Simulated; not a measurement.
Structure: Zr3SiO8 on the sites of tetragonal HfO2 (relaxed group Pmm2) (it has left that coordination), at its r2SCAN minimum. It is orthorhombic, Pmm2 (No. 25); conventional cell a = 3.424 Å, b = 7.152 Å, c = 5.410 Å, 11.04 Å³ an atom. Zr is surrounded by 7 O at 1.90–2.47 Å; Zr is surrounded by 8 O at 2.01–2.32 Å; O is surrounded by 1 Si at 1.69 Å and 3 Zr at 2.29–2.47 Å; O is surrounded by 3 Zr at 2.01–2.31 Å; O is surrounded by 4 Zr at 2.01–2.34 Å; O is surrounded by 4 Zr at 2.11–2.32 Å; Si is surrounded by 4 O at 1.69–1.83 Å; O is surrounded by 2 Si at 1.83 Å (further sites aren't listed).

The questions ask for values computed with a plane-wave code on this geometry. The calculation is non-magnetic, and the structure need not be a phase that has been made.

Given (8×4×6 mesh): PBE gives an indirect gap of 2.87 eV, from Y to Γ; the least direct gap is 2.89 eV at Γ. Least and direct gap differ so little that the kind isn't settled.

Question: How does the gap change from PBE to PBE+SOC (8×4×6)?

Answer: The PBE+SOC gap is indirect, 2.87 eV (Y to Γ), below the direct gap of 2.89 eV at Γ. Least and direct gap differ so little that the kind isn't settled. The gap differs by 0.00 eV from PBE's.

Question: Estimate the gap with r2SCAN on 8×4×6.

Answer: r2SCAN gives an indirect gap of 3.47 eV, from Y to Γ; the least direct gap is 3.48 eV at Γ. Least and direct gap differ so little that the kind isn't settled. The gap differs by +0.60 eV from PBE's.

Question: What does HSE06 give for the gap (4×2×4 mesh)?

Answer: HSE06 gives an indirect gap of 4.46 eV, from Y to Γ; the least direct gap is 4.47 eV at Γ. Least and direct gap differ so little that the kind isn't settled. The gap differs by +1.59 eV from PBE's.

Only the levels marked +SOC include spin-orbit coupling.

The meshes of the hybrids are coarse, so their gaps aren't converged to the digits shown.

Time and hardware: 6 timed runs behind this (inputs of 12 atoms) took 11 to 63 s of wall time each (median 26 s), on one NVIDIA H100 GPU, with 2 threads of AMD EPYC 7R13 (Zen 3). Of these: PBE band structure, 11 s; r2SCAN single point, 12 s; r2SCAN relaxation, 39 s; PBE relaxation, 51 s; HSE06 single point, 63 s. The times give a sense of scale, and aren't a controlled comparison. The hosts were shared, and the program was a development build.
